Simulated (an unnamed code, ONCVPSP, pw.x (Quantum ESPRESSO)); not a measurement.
## Sb: does the ONCV potential hold in the solid?

- Element: antimony
- Generator: ONCVPSP 4.0.1
- Type: optimised norm-conserving Vanderbilt (ONCV)
- Functional: PBEsol
- Relativity: scalar-relativistic
- Frozen core: [Kr] 4d10
- Valence charge: 5
- Reference configuration: 5s2 5p3
- Partial waves: 5s: rc 2.00 bohr, ncon 3, nbas 7, qcut 3.2 1/bohr, 2 projectors, debl 2.5 Ha; 5p: rc 2.00 bohr, ncon 4, nbas 8, qcut 4.5 1/bohr, local
- Local potential: the p channel
- Core correction: Teter function, fcfact 3.75, rcfact 1.94

Atomic tests: cutoffs needed: 11 Ha and 34 Ha (the cutoffs (Ha) at which the residual kinetic energy of the hardest occupied pseudo-wave falls to 1 and 0.1 mHa per electron); ghost test: no bound ghost flagged; no localised positive-energy state flagged; largest excitation error: -2593 meV (all-electron minus pseudo) for 5s1 5p0, out of 4 test configurations.

Crystal test: fcc Sb in pw.x 7.5, no spin, 12³ k-points, Fermi–Dirac smearing 0.01 Ry, cutoffs 80/320 Ry. The reference is all-electron LAPW (unnamed code) with the same functional, mesh and smearing; V0 and B0 come from Birch–Murnaghan fits to the pressures at five volumes. Errors are pseudo minus all-electron; Δ is the rms difference of the E(V) curves that follow from these fits, minima aligned, over ±6 % about the mean V0. Mesh and smearing are coarse, so the numbers serve the comparison and aren't converged zero-temperature values; the lattice is a test structure that the element need not adopt.

```
V (Å³/atom)  P all-electron (GPa)  P pseudo (GPa)
     25.018                  3.60            1.84
     25.677                  1.60           -0.17
     26.335                 -0.15           -1.89
     26.993                 -1.68           -3.35
     27.652                 -3.01           -4.61
```

All-electron: a0 = 4.719 Å (V0 = 26.28 Å³/atom), B0 = 66.0 GPa.

Pseudopotential: mean pressure error (GPa): -1.71; a0 (Å): 4.680; a0 error (%): -0.84; B0 error (%): +11.0; Δ (meV/atom): 9.8. This is a poor potential for the solid.

At the middle volume, how do free energy and pressure move when the wave cutoff is lowered (ecutrho kept at four times it)?

```tsv
cutoff (Ry)	shift of F (meV/atom)	shift of P (GPa)
36	+31.4	-0.29
48	+23.0	-0.02
64	+6.8	-0.31
```

The run at the middle volume (72 k-points, 6 iterations) took about 7.1 s on one core of a shared host (Intel(R) Xeon(R) 6975P-C, 192 threads, 1512 GiB, load 75).
